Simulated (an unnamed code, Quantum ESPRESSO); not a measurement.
# honeycomb ZnO, layer by layer, part 4 of 7

Wanted: polarisability and band edges of honeycomb ZnO, layer by layer.

Quantum ESPRESSO 7.5; plane-wave DFT, PBEsol, GBRV ultrasoft pseudopotentials; geometry by the unnamed code with PAW datasets.

So far. Step 6 (Potential by pp.x, 1 layer): The slope in the vacuum is 0.100 eV/Å for an applied 0.10 V/Å, as it should be. Step 7 (Bands along a path, 1 layer: no field): Along this path the valence top lies at Γ and the conduction bottom at Γ.

**9. Geometry from the unnamed code, 2 layers**

Level of this step: plane-wave DFT, PBE-D3(BJ), unnamed-code PAW (unnamed code).

System of this step: honeycomb ZnO, 2 layers, AA' stacking. The cell holds 4 atoms: 2 O and 2 Zn. Its edges and angles: a = 3.290 Å, b = 3.290 Å, c = 20.300 Å, α = 90.0°, β = 90.0°, γ = 120.0°. It derives from ZnO. Vacuum lies along c.

File input.yaml:

```yaml
crystal:
  lattice:
    - [3.29, 0.0, 0.0]
    - [-1.645, 2.8492235785, 0.0]
    - [0.0, 0.0, 20.3]
  atoms:
    - { symbol: O, position: [0.6666666667, 0.3333333333, 0.4187192118] }
    - { symbol: Zn, position: [0.3333333333, 0.6666666667, 0.4187192118] }
    - { symbol: O, position: [0.3333333333, 0.6666666667, 0.5812807882] }
    - { symbol: Zn, position: [0.6666666667, 0.3333333333, 0.5812807882] }
kpoints:
  mp_grid: { grid: [12, 12, 1] }
hamiltonian:
  xc: pbe
  dispersion: d3bj
scf:
  occupations: { method: fermi_dirac, width: 0.05 }
  convergence: { dr2_threshold: 1.0e-08 }
efield:
  axis: 3
  dipole_correction: true
  ramp_position: 0.97
  ramp_width: 0.04
relax:
  f_tol: 0.01
  cell: { fix: [c, alpha, beta] }
output:
  write_potential: true
  write_density: true
  volumetric_format: npy
```

Run with:

```bash
dft run input.yaml --threads 4 --pin off --max-ram 8192MiB --backend cpu --events-out ev --progress --plain --runs-dir out
```

Numbers of over 12 decimals in the logs are rounded to 6 here.

Log:

```text
[...]
Crystal: 4 atoms, lattice volume = 190.291 Å³
Basis set: ecut = 420 eV, 3811 PW (Γ), exchange–correlation on 48×48×288 points (8 copies of the dense FFT grid, shifted against one another)
Bands: 22, of which v1, the nominal top of the filled ones, is band 18 counted from 1 (17 counted from 0)
Symmetry: 6 space group operations
k-points: 19 of 144 (time reversal used)
[...]
SCF iter   1: F=—  HF=-7773.381591 eV  |F-HF|=—  |Δ(HF+E_count)|=         —  Δρ=2.38e-3  dr2=8.66e-3  ethr=1.77e-3  p=-0.000 e·Å  D=-5.08e-5 V/Å  ΔV_dip=0.00 eV  dr2_dipole=2.01e-10  V_vac-E_F(+/−)=4.67/4.67 eV  ⟨swp⟩=6.5  Hψ=2235  notcnv=0
[...]
SCF iter   8: F=-7773.383673 eV  HF=-7773.383673 eV  |F-HF|=5.86e-9  |Δ(HF+E_count)|=   8.26e-9  Δρ=1.13e-6  dr2=1.79e-9  ethr=2.78e-11  p=-0.000 e·Å  D=-3.37e-6 V/Å  ΔV_dip=0.00 eV  dr2_dipole=1.80e-11  V_vac-E_F(+/−)=4.53/4.53 eV  ⟨swp⟩=6.2  Hψ=2808  notcnv=0
SCF 1 converged in 8 iterations: F = -7773.383673 eV  dr2 = 1.79e-9
[...]
relax step   1: F+E_penalty+E_count = -7773.38367319 eV  Δ(F+E_penalty+E_count) = +0.000e0 eV  max|allowed force component| = 2.046e-1 eV/Å  Δτ_max = 0.0000 Å  P = -0.605 GPa  Ω = 190.291 Å³  fix = [c, alpha, beta]  reactions: c -0.692 GPa  (8 SCF iters, accepted)
Crystal: 4 atoms, lattice volume = 189.622 Å³
Basis set: ecut = 420 eV, 3787 PW (Γ), exchange–correlation on 48×48×288 points (8 copies of the dense FFT grid, shifted against one another)
[...]
SCF iter   9: F=-7773.493212 eV  HF=-7773.493212 eV  |F-HF|=2.32e-9  |Δ(HF+E_count)|=   2.06e-8  Δρ=1.30e-6  dr2=3.30e-9  ethr=2.78e-11  p=-0.000 e·Å  D=-1.73e-6 V/Å  ΔV_dip=0.00 eV  dr2_dipole=2.27e-10  V_vac-E_F(+/−)=4.53/4.53 eV  ⟨swp⟩=8.0  Hψ=2791  notcnv=0
SCF 2 converged in 9 iterations: F = -7773.493212 eV  dr2 = 3.30e-9
relax step   2: F+E_penalty+E_count = -7773.49321199 eV  Δ(F+E_penalty+E_count) = -1.095e-1 eV  max|allowed force component| = 2.244e-1 eV/Å  Δτ_max = 0.1949 Å  P = -0.194 GPa  Ω = 189.622 Å³  energy of the carried Pulay correction = +6.872e-4 eV  fix = [c, alpha, beta]  reactions: c -0.779 GPa  (9 SCF iters, accepted)
Crystal: 4 atoms, lattice volume = 189.709 Å³
[...]
SCF iter  10: F=-7773.604959 eV  HF=-7773.604959 eV  |F-HF|=4.02e-10  |Δ(HF+E_count)|=   1.84e-8  Δρ=9.87e-7  dr2=1.76e-9  ethr=2.78e-11  p=0.000 e·Å  D=4.52e-6 V/Å  ΔV_dip=-0.00 eV  dr2_dipole=1.13e-10  V_vac-E_F(+/−)=4.50/4.50 eV  ⟨swp⟩=6.7  Hψ=2938  notcnv=0
SCF 3 converged in 10 iterations: F = -7773.604959 eV  dr2 = 1.76e-9
[...]
relax step   3: F+E_penalty+E_count = -7773.60495928 eV  Δ(F+E_penalty+E_count) = -1.117e-1 eV  max|allowed force component| = 1.788e-1 eV/Å  Δτ_max = 0.1945 Å  P = +0.500 GPa  Ω = 189.709 Å³  energy of the carried Pulay correction = +5.984e-4 eV  fix = [c, alpha, beta]  reactions: c -0.463 GPa  (10 SCF iters, accepted)
[... from here on, the SCF cycles and remarks between the steps are left out ...]
relax step   4: F+E_penalty+E_count = -7773.59866138 eV  Δ(F+E_penalty+E_count) = +6.298e-3 eV  max|allowed force component| = 3.516e-1 eV/Å  Δτ_max = 0.1951 Å  P = +0.703 GPa  Ω = 196.526 Å³  energy of the carried Pulay correction = -6.293e-3 eV  fix = [c, alpha, beta]  reactions: c +1.174 GPa  (10 SCF iters, accepted)
relax step   5: F+E_penalty+E_count = -7773.61089589 eV  Δ(F+E_penalty+E_count) = -1.223e-2 eV  max|allowed force component| = 1.668e-1 eV/Å  Δτ_max = 0.1301 Å  P = -1.124 GPa  Ω = 198.235 Å³  energy of the carried Pulay correction = -7.983e-3 eV  fix = [c, alpha, beta]  reactions: c -0.651 GPa  (10 SCF iters, accepted)
relax step   6: F+E_penalty+E_count = -7773.63595442 eV  Δ(F+E_penalty+E_count) = -2.506e-2 eV  max|allowed force component| = 7.611e-2 eV/Å  Δτ_max = 0.0160 Å  P = +0.369 GPa  Ω = 191.951 Å³  energy of the carried Pulay correction = -1.696e-3 eV  fix = [c, alpha, beta]  reactions: c -0.216 GPa  (9 SCF iters, accepted)
relax step   7: F+E_penalty+E_count = -7773.64372565 eV  Δ(F+E_penalty+E_count) = -7.771e-3 eV  max|allowed force component| = 1.953e-2 eV/Å  Δτ_max = 0.0411 Å  P = -0.006 GPa  Ω = 195.024 Å³  energy of the carried Pulay correction = -4.796e-3 eV  fix = [c, alpha, beta]  reactions: c -0.044 GPa  (8 SCF iters, accepted)
relax step   8: F+E_penalty+E_count = -7773.64370647 eV  Δ(F+E_penalty+E_count) = +1.918e-5 eV  max|allowed force component| = 4.328e-3 eV/Å  Δτ_max = 0.0045 Å  P = -0.007 GPa  Ω = 195.138 Å³  energy of the carried Pulay correction = -4.910e-3 eV  fix = [c, alpha, beta]  reactions: c -0.026 GPa  (7 SCF iters, accepted)
relax step   9: F+E_penalty+E_count = -7773.64928251 eV  Δ(F+E_penalty+E_count) = -5.576e-3 eV  max|allowed force component| = 4.695e-3 eV/Å  Δτ_max = 0.0000 Å  P = +0.039 GPa  Ω = 195.138 Å³  fix = [c, alpha, beta]  reactions: c +0.004 GPa  stress off target by 5.60e-2 GPa on what of the cell is left free  SCF on the basis re-selected at this cell (its energy is not comparable with the rows above)  (8 SCF iters)
relax step  10: F+E_penalty+E_count = -7773.64912200 eV  Δ(F+E_penalty+E_count) = +1.605e-4 eV  max|allowed force component| = 3.553e-4 eV/Å  Δτ_max = 0.0011 Å  P = +0.002 GPa  Ω = 195.331 Å³  energy of the carried Pulay correction = -1.978e-4 eV  fix = [c, alpha, beta]  reactions: c -0.002 GPa  (6 SCF iters, accepted)
[...]
SCF iter   1: F=—  HF=-7773.648148 eV  |F-HF|=—  |Δ(HF+E_count)|=         —  Δρ=7.10e-5  dr2=2.19e-7  ethr=4.65e-7  p=-0.000 e·Å  D=-2.98e-5 V/Å  ΔV_dip=0.00 eV  dr2_dipole=7.77e-10  V_vac-E_F(+/−)=4.68/4.67 eV  ⟨swp⟩=3.1  Hψ=3578  notcnv=0
[...]
eigensolver tolerance schedule: the retry pair's looser diagonalisation over-reported the residual by 763.69 of it (diagonalisation noise at 0.13 of the residual, at the tolerance the schedule requests for it); recorded, not acted on — ethr = c·dr2/N_el stays at c = 1.0e-1
[...]
SCF iter   2: F=—  HF=-7773.648892 eV  |F-HF|=—  |Δ(HF+E_count)|=   7.45e-4  Δρ=3.58e-5  dr2=8.05e-8  ethr=6.09e-10  p=-0.000 e·Å  D=-1.08e-5 V/Å  ΔV_dip=0.00 eV  dr2_dipole=1.44e-9  V_vac-E_F(+/−)=4.68/4.68 eV  ⟨swp⟩=3.1  Hψ=1091  notcnv=0
[...]
SCF iter   6: F=-7773.649305 eV  HF=-7773.649305 eV  |F-HF|=2.95e-9  |Δ(HF+E_count)|=   9.92e-7  Δρ=1.03e-6  dr2=2.84e-9  ethr=1.00e-12  p=-0.000 e·Å  D=-1.71e-5 V/Å  ΔV_dip=0.00 eV  dr2_dipole=2.64e-10  V_vac-E_F(+/−)=4.68/4.67 eV  ⟨swp⟩=7.4  Hψ=2919  notcnv=0
SCF 11 converged in 6 iterations: F = -7773.649305 eV  dr2 = 2.84e-9
relax step  11: F+E_penalty+E_count = -7773.64930537 eV  Δ(F+E_penalty+E_count) = -1.834e-4 eV  max|allowed force component| = 2.551e-4 eV/Å  Δτ_max = 0.0000 Å  P = +0.002 GPa  Ω = 195.331 Å³  fix = [c, alpha, beta]  reactions: c -0.002 GPa  stress off target by 4.47e-3 GPa on what of the cell is left free  SCF on the basis re-selected at this cell (its energy is not comparable with the rows above)  (6 SCF iters)
[...]
SCF converged after 6 iterations
an eigenvalue changed by more than its tolerance at an iteration that met the thresholds in force, so the SCF went on 2 times, its first undamped step at iteration 5: the last check found none over its tolerance
Free energy (F): -7773.649305 eV
[...]
Internal energy: -7773.649305 eV  (E = F + TS)
E sigma→0 (E₀):  -7773.649305 eV
Entropy (-TS):   -0.000000 eV (-0.000 meV/atom)
Fermi energy:    -1.610883 eV
Dipole field:    D = -0.000039 V/Å  (p = -0.000042 e·Å, saw-weighted, corrected)
Work function:   Φ+ = 4.6754 eV   Φ− = 4.6746 eV
[...]
--- Forces (eV/Å), atoms counted from 1 ---
  atom   1  O     -0.00000000     0.00000000    -0.00025381
  atom   2  Zn    -0.00000000    -0.00000000     0.00016862
  atom   3  O     -0.00000000    -0.00000000     0.00003527
  atom   4  Zn     0.00000000     0.00000000     0.00005499
  max |Σ_I F_I| component: 5.08e-6 eV/Å
--- Stress (GPa, compression-positive) ---
        0.004467       0.000000      -0.000000
        0.000000       0.004467      -0.000000
       -0.000000      -0.000000      -0.001845
  P = ⅓ Tr σ = 0.0024 GPa (0.024 kbar)
--- Band table (eV; the first three rows and the last of 19) ---
  k-point 0: bands = [... 14 lower, -2.6528, -2.6528, -2.3672, -2.3672, -0.9067, 0.9461, 2.7744, 3.1044]
  k-point 1: bands = [... 14 lower, -2.8191, -2.7734, -2.7394, -2.4673, -0.4790, 1.1259, 2.8906, 3.2570]
  k-point 2: bands = [... 14 lower, -3.4361, -3.0999, -3.0196, -2.7430, 0.3386, 1.5642, 3.2268, 3.6947]
  k-point 18: bands = [... 14 lower, -5.8564, -5.3966, -3.2246, -3.2245, 4.8115, 4.8120, 5.8656, 5.8657]
--- Relaxed structure (9 steps of the walk, 9 accepted, 2 SCFs on fresh bases) ---
[...]
cell:  # Å, volume = 195.3310 Å³
    - [3.333283, 0, 0]
    - [-1.666642, 2.886708, 0]
    - [0, 0, 20.3]
  atoms:
    - { symbol: O, position: [0.666667, 0.333333, 0.440279] }
    - { symbol: Zn, position: [0.333333, 0.666667, 0.443721] }
    - { symbol: O, position: [0.333333, 0.666667, 0.559723] }
    - { symbol: Zn, position: [0.666667, 0.333333, 0.556278] }
```

The job ended after 23 s (4 threads of Arm Neoverse V1, shared host; peak memory 0.48 GiB; 89 s of CPU time).

Relaxation path:

```csv
step,energy less that of the first step (eV),largest force component (eV/Å),pressure (GPa),volume (Å³)
1,0.0000,0.2046,-0.60,190.29
2,-0.1095,0.2244,-0.19,189.62
3,-0.2213,0.1788,0.50,189.71
4,-0.2150,0.3516,0.70,196.53
5,-0.2272,0.1668,-1.12,198.23
6,-0.2523,0.0761,0.37,191.95
7,-0.2601,0.0195,-0.01,195.02
8,-0.2600,0.0043,-0.01,195.14
9*,-0.2656,0.0047,0.04,195.14
10,-0.2654,0.0004,0.00,195.33
11*,-0.2656,0.0003,0.00,195.33
```

Relaxation steps marked * repeat the geometry before them on a plane-wave basis chosen anew for their cell, so energy and pressure can jump there.

```csv
cell as run,before,after,change
a (Å),3.290,3.333,+1.3 %
b (Å),3.290,3.333,+1.3 %
```

The atoms that moved most (Å, along periodic axes as changes of fractional coordinates times the final cell, across vacuum about the mean position):

```csv
atom,dx,dy,dz,length
Zn4,0.000,0.000,-0.508,0.508
Zn2,0.000,0.000,0.508,0.508
O1,0.000,0.000,0.438,0.438
O3,0.000,0.000,-0.438,0.438
```

Final coordinates:

```cif
data_structure
_symmetry_space_group_name_H-M 'P 1'
_symmetry_Int_Tables_number 1
_cell_length_a 3.3333
_cell_length_b 3.3333
_cell_length_c 20.3000
_cell_angle_alpha 90.000
_cell_angle_beta 90.000
_cell_angle_gamma 120.000
_cell_volume 195.33
loop_
_atom_site_label
_atom_site_type_symbol
_atom_site_fract_x
_atom_site_fract_y
_atom_site_fract_z
_atom_site_occupancy
O1 O 0.66667 0.33333 0.44028 1
Zn2 Zn 0.33333 0.66667 0.44372 1
O3 O 0.33333 0.66667 0.55972 1
Zn4 Zn 0.66667 0.33333 0.55628 1
```

Numbers from this step:

| Property | Result |
| --- | --- |
| free energy | -7773.6493 eV |
| Fermi energy | -1.611 eV |
| gap by band count | 1.461 eV |
| dipole along the normal | -4.23e-5 e·Å |
| vacuum level at the upper face over a Fermi level inside the gap | 4.675 eV |
| vacuum level at the lower face over a Fermi level inside the gap | 4.675 eV |

**10. Self-consistent run, 2 layers: no field**

Level of this step: plane-wave DFT, PBEsol, GBRV ultrasoft pseudopotentials (Quantum ESPRESSO 7.5).

File n2.f0.in:

```
&control
  prefix = 'n2.f0'
  outdir = './out'
  pseudo_dir = './pseudo'
  calculation = 'scf'
  tprnfor = .true.
  tefield = .true.
  dipfield = .true.
/
&system
  ibrav = 0
  nat = 4
  ntyp = 2
  ecutwfc = 40
  ecutrho = 200
  occupations = 'smearing'
  smearing = 'fd'
  degauss = 0.004
  edir = 3
  emaxpos = 0.97
  eopreg = 0.04
  eamp = 0.0
  nbnd = 30
/
&electrons
  conv_thr = 1e-09
  mixing_beta = 0.4
  electron_maxstep = 120
  mixing_mode = 'plain'
/
ATOMIC_SPECIES
  O   15.9990  o_pbesol_v1.2.uspp.F.UPF
  Zn  65.3800  zn_pbesol_v1.uspp.F.UPF
CELL_PARAMETERS angstrom
  3.33328310526112 -0.00000000000000 0.00000000000000
  -1.66664155263056 2.88670784716161 -0.00000000000000
  0.00000000000000 -0.00000000000000 20.30000000000000
ATOMIC_POSITIONS crystal
  O   0.666666666667 0.333333333333 0.440278593645
  Zn  0.333333333333 0.666666666667 0.443720688852
  O   0.333333333333 0.666666666667 0.559722879197
  Zn  0.666666666667 0.333333333333 0.556277838305
K_POINTS automatic
  12 12 1 0 0 0
```

Run with:

```bash
OMP_NUM_THREADS=1 mpirun -n 4 pw.x -nk 4 -in n2.f0.in > n2.f0.out
```

Log:

```text
[banner, memory and clock lines left out]
Program PWSCF v.7.5 starts
[...]
number of electrons       =        52.00
     number of Kohn-Sham states=           30
     kinetic-energy cutoff     =      40.0000  Ry
     charge density cutoff     =     200.0000  Ry
[...]
number of k points=    74  Fermi-Dirac smearing, width (Ry)=  0.0040
[...]
Dense  grid:    62903 G-vectors     FFT dimensions: (  30,  30, 180)
[...]
negative rho (up, down):  7.612E-04 0.000E+00
[...]
Starting wfcs are   34 randomized atomic wfcs
[...]
negative rho (up, down):  6.921E-04 0.000E+00
[...]
estimated scf accuracy    <       0.93727799 Ry
[...]
negative rho (up, down):  6.995E-04 0.000E+00
[...]
estimated scf accuracy    <       0.12969320 Ry
[...]
negative rho (up, down):  7.663E-04 0.000E+00
[...]
estimated scf accuracy    <       0.01045059 Ry
[...]
negative rho (up, down):  8.224E-04 0.000E+00
[...]
estimated scf accuracy    <       0.00137249 Ry
[...]
negative rho (up, down):  8.065E-04 0.000E+00
[...]
estimated scf accuracy    <       0.00007477 Ry
[...]
negative rho (up, down):  8.084E-04 0.000E+00
[...]
estimated scf accuracy    <       0.00005715 Ry
[...]
negative rho (up, down):  8.110E-04 0.000E+00
[...]
estimated scf accuracy    <       0.00000361 Ry
[...]
negative rho (up, down):  8.120E-04 0.000E+00
[...]
estimated scf accuracy    <       0.00000198 Ry
[...]
negative rho (up, down):  8.128E-04 0.000E+00
[...]
estimated scf accuracy    <       0.00000011 Ry
[...]
negative rho (up, down):  8.134E-04 0.000E+00
[...]
estimated scf accuracy    <       0.00000010 Ry
[...]
negative rho (up, down):  8.138E-04 0.000E+00
[...]
Total length         36.8270 bohr
[...]
estimated scf accuracy    <          4.0E-09 Ry
[...]
negative rho (up, down):  8.144E-04 0.000E+00
[...]
Computed dipole along edir(3) :
        Dipole               -0.0000 Ry au,         -0.0001 Debye
        Dipole field         -0.0000 Ry au,
        Potential amp.        0.0000 Ry
        Total length         36.8270 bohr
[...]
the Fermi energy is    -1.3493 ev
!    total energy              =    -987.01841062 Ry
     estimated scf accuracy    <          2.4E-10 Ry
     smearing contrib. (-TS)   =      -0.00000000 Ry
     internal energy E=F+TS    =    -987.01841061 Ry
[...]
one-electron contribution =   -4781.60068426 Ry
     hartree contribution      =    2391.35443191 Ry
     xc contribution           =     -97.95763708 Ry
     ewald contribution        =    1501.18547882 Ry
     electric field correction =       0.00000000 Ry
     convergence has been achieved in  12 iterations
     negative rho (up, down):  8.144E-04 0.000E+00
[...]
Total force =     0.009330     Total SCF correction =     0.000117
[...]
```

Numbers from this step:

* free energy: -13429.0696 eV
* Fermi energy: -1.349 eV
* dipole along the normal: -2.08e-5 e·Å
* valence top, on the run's zero: -2.104 eV
* conduction bottom, on the run's zero: -0.6540 eV
* gap by band count: 1.450 eV

**11. Electrostatic potential, 2 layers**

File n2.f0.pot.in:

```
&inputpp
  prefix = 'n2.f0'
  outdir = './out'
  filplot = 'n2.f0.pot.dat'
  plot_num = 11
/
```

Run with:

```bash
OMP_NUM_THREADS=1 mpirun -n 4 pp.x -in n2.f0.pot.in > n2.f0.pot.out
```

Read from the output:

```
slope of the potential above                                          : 1.24e-5 eV/Å
upper vacuum line continued to the top atoms, over the valence top    : 5.547 eV
slope of the potential below                                          : -1.18e-5 eV/Å
lower vacuum line continued to the bottom atoms, over the valence top : 5.547 eV
vacuum level at the upper face over the valence top of the mesh       : 5.548 eV
vacuum level at the lower face over the valence top of the mesh       : 5.547 eV
```

**12. SCF with pw.x, 2 layers: field 0.1 V/Å**

n2.f1.in, as its differences from the input of step 10:

```diff
@@ -1,3 +1,3 @@
 &control
-  prefix = 'n2.f0'
+  prefix = 'n2.f1'
   outdir = './out'
@@ -21,3 +21,3 @@
   eopreg = 0.04
-  eamp = 0.0
+  eamp = 0.00194469
   nbnd = 30
@@ -29,2 +29,3 @@
   mixing_mode = 'plain'
+  startingpot = 'file'
 /
```

Run with:

```bash
cp -r out/n2.f0.save out/n2.f1.save
OMP_NUM_THREADS=1 mpirun -n 4 pw.x -nk 4 -in n2.f1.in > n2.f1.out
```

Log:

```text
[banner, memory and clock lines left out]
Program PWSCF v.7.5 starts
[...]
number of electrons       =        52.00
     number of Kohn-Sham states=           30
     kinetic-energy cutoff     =      40.0000  Ry
     charge density cutoff     =     200.0000  Ry
[...]
number of k points=    74  Fermi-Dirac smearing, width (Ry)=  0.0040
[...]
Dense  grid:    62903 G-vectors     FFT dimensions: (  30,  30, 180)
[...]
The initial density is read from file :
[...]
negative rho (up, down):  8.144E-04 0.000E+00
[...]
Starting wfcs are   34 randomized atomic wfcs
[...]
negative rho (up, down):  8.135E-04 0.000E+00
[...]
estimated scf accuracy    <       0.00089275 Ry
[...]
negative rho (up, down):  8.137E-04 0.000E+00
[...]
estimated scf accuracy    <       0.00050107 Ry
[...]
negative rho (up, down):  8.138E-04 0.000E+00
[...]
estimated scf accuracy    <       0.00000354 Ry
[...]
negative rho (up, down):  8.139E-04 0.000E+00
[...]
estimated scf accuracy    <       0.00000025 Ry
[...]
negative rho (up, down):  8.140E-04 0.000E+00
[...]
estimated scf accuracy    <       0.00000004 Ry
[...]
negative rho (up, down):  8.140E-04 0.000E+00
[...]
estimated scf accuracy    <          3.0E-09 Ry
[...]
negative rho (up, down):  8.140E-04 0.000E+00
[...]
Computed dipole along edir(3) :
        Dipole                0.0404 Ry au,          0.1027 Debye
        Dipole field          0.0004 Ry au,
        E field amplitude [Ha a.u.]:  1.9447E-03
        Potential amp.        0.1149 Ry
        Total length         36.8270 bohr
[...]
the Fermi energy is    -1.3332 ev
!    total energy              =    -987.01848909 Ry
     estimated scf accuracy    <          4.9E-10 Ry
     smearing contrib. (-TS)   =      -0.00000000 Ry
     internal energy E=F+TS    =    -987.01848908 Ry
[...]
one-electron contribution =   -4781.59914081 Ry
     hartree contribution      =    2391.35291334 Ry
     xc contribution           =     -97.95759881 Ry
     ewald contribution        =    1501.18547882 Ry
     electric field correction =      -0.00014162 Ry
     convergence has been achieved in   7 iterations
     negative rho (up, down):  8.140E-04 0.000E+00
[...]
Total force =     0.009761     Total SCF correction =     0.000037
[...]
```

Numbers from this step:

* free energy: -13429.0707 eV
* Fermi energy: -1.333 eV
* dipole along the normal: 0.02138 e·Å
* valence top, on the run's zero: -2.086 eV
* conduction bottom, on the run's zero: -0.6394 eV
* gap by band count: 1.447 eV

**13. Potential by pp.x, 2 layers**

File n2.f1.pot.in:

```
&inputpp
  prefix = 'n2.f1'
  outdir = './out'
  filplot = 'n2.f1.pot.dat'
  plot_num = 11
/
```

Run with:

```bash
OMP_NUM_THREADS=1 mpirun -n 4 pp.x -in n2.f1.pot.in > n2.f1.pot.out
```

Numbers from this step:

| Quantity | Value |
| --- | --- |
| slope of the potential above | 0.1000 eV/Å |
| upper vacuum line continued to the top atoms, over the valence top | 5.466 eV |
| slope of the potential below | 0.09999 eV/Å |
| lower vacuum line continued to the bottom atoms, over the valence top | 5.626 eV |

The slope in the vacuum is 0.100 eV/Å for an applied 0.10 V/Å, as it should be.

[end of part 4 of 7]

[Logs are printed without paths, hosts, clocks, repeated set-up lines and the standing remarks that a program may print on its own settings, such as how far it seeks lower states.]

[Hosts, paths, dates, database ids (printed as entryN), source tags and the programs' standing remarks are cut or masked in the printed files.]

[Maps of the electrostatic potential energy from the unnamed code leave out the sawtooth potential of an applied field or a dipole correction, so their vacuum need not be flat; planar profiles and work functions include it.]
